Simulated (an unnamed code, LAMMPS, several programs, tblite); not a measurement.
Energy against volume for an ordered 4-atom cell of ZnCdTe₂ on the wurtzite lattice (P3m1), at fixed shape and fractional coordinates, computed by several methods (PBE and r2SCAN, where shown, with plane waves in the unnamed code); the cell shown is that of r2SCAN. With free coordinates or axes held, a curve is too stiff, and on another method's shape its minimum isn't the method's own volume. The symmetry is P3m1 (No. 156, trigonal); conventional cell a = 4.461 Å, c = 7.392 Å, 31.86 Å³ an atom. Zn is surrounded by 4 Te at 2.65–2.70 Å; Cd is surrounded by 4 Te at 2.80–2.83 Å; Te is surrounded by 1 Zn at 2.65 Å and 3 Cd at 2.80 Å; Te is surrounded by 3 Zn at 2.70 Å and 1 Cd at 2.83 Å. The structure was generated, not taken from experiment, and needn't be the ground state; spin polarisation is off. Energies count from each curve's lowest point; fits are third-order Birch-Murnaghan.

```yaml
crystal:
  lattice:
    - [4.46148, 0.00000, 0.00000]
    - [-2.23074, 3.86376, 0.00000]
    - [0.00000, 0.00000, 7.39207]
  atoms:
    - { symbol: Zn, position: [0.33333, 0.66667, 0.99888] }
    - { symbol: Cd, position: [0.66667, 0.33333, 0.50556] }
    - { symbol: Te, position: [0.33333, 0.66667, 0.35755] }
    - { symbol: Te, position: [0.66667, 0.33333, 0.88801] }
```

GFN1-xTB (tblite), on the shape of the cell shown, as a cluster of 72 atoms at the zone centre:

| V (Å³/atom) | E (meV/atom) |
| --- | --- |
| 28.034 | 165.15 |
| 29.945 | 59.94 |
| 31.856 | 10.67 |
| 33.768 | 0.00 |
| 35.679 | 13.13 |

This method gives a far smaller gap than DFT, or none.
V₀ = 33.55 Å³ an atom and B₀ = 38 GPa.

CdTeZnSeHgS0.sw (LAMMPS), on the shape of its own relaxed cell:
```
V (Å³/atom)  E (meV/atom)
     29.157         18.67
     30.087          4.44
     31.018          0.00
     31.948          4.07
     32.879         15.72
```
V₀ = 31.02 Å³ an atom and B₀ = 49 GPa.

light PBE (260 eV and a coarse mesh), on the shape of the cell shown:

| V (Å³/atom) | E (meV/atom) |
| --- | --- |
| 29.308 | 74.85 |
| 30.582 | 34.49 |
| 31.856 | 18.61 |
| 33.131 | 0.00 |
| 34.405 | 12.63 |
| 35.679 | 19.82 |

The points scatter about the fit by more than 0.3 meV an atom, since at so low a cutoff the number of plane waves jumps with the volume, so no fit is quoted.

r2SCAN, on the shape of its own relaxed cell:
```csv
V (Å³/atom),E (meV/atom)
29.945,17.73
30.901,4.16
31.856,0.00
32.812,3.79
33.768,14.31
```
V₀ = 31.85 Å³ an atom and B₀ = 44 GPa.

PBE, on the shape of its own relaxed cell:
```csv
V (Å³/atom),E (meV/atom)
30.860,15.94
31.845,3.74
32.830,0.00
33.815,3.39
34.800,12.78
```
V₀ = 32.83 Å³ an atom and B₀ = 39 GPa.

Spin-orbit coupling is left out, which matters wherever the heavy atoms make up the band edges.

Wall-clock times, where recorded: PBE single point in the unnamed code (11 runs, 4 atoms), 1.3 to 5.3 s each on 2 threads; r2SCAN single point in the unnamed code (5 runs, 4 atoms), 9 to 11 s each on 2 threads. They ran on Arm Neoverse V2. The hosts were shared, and the unnamed code was a development build.
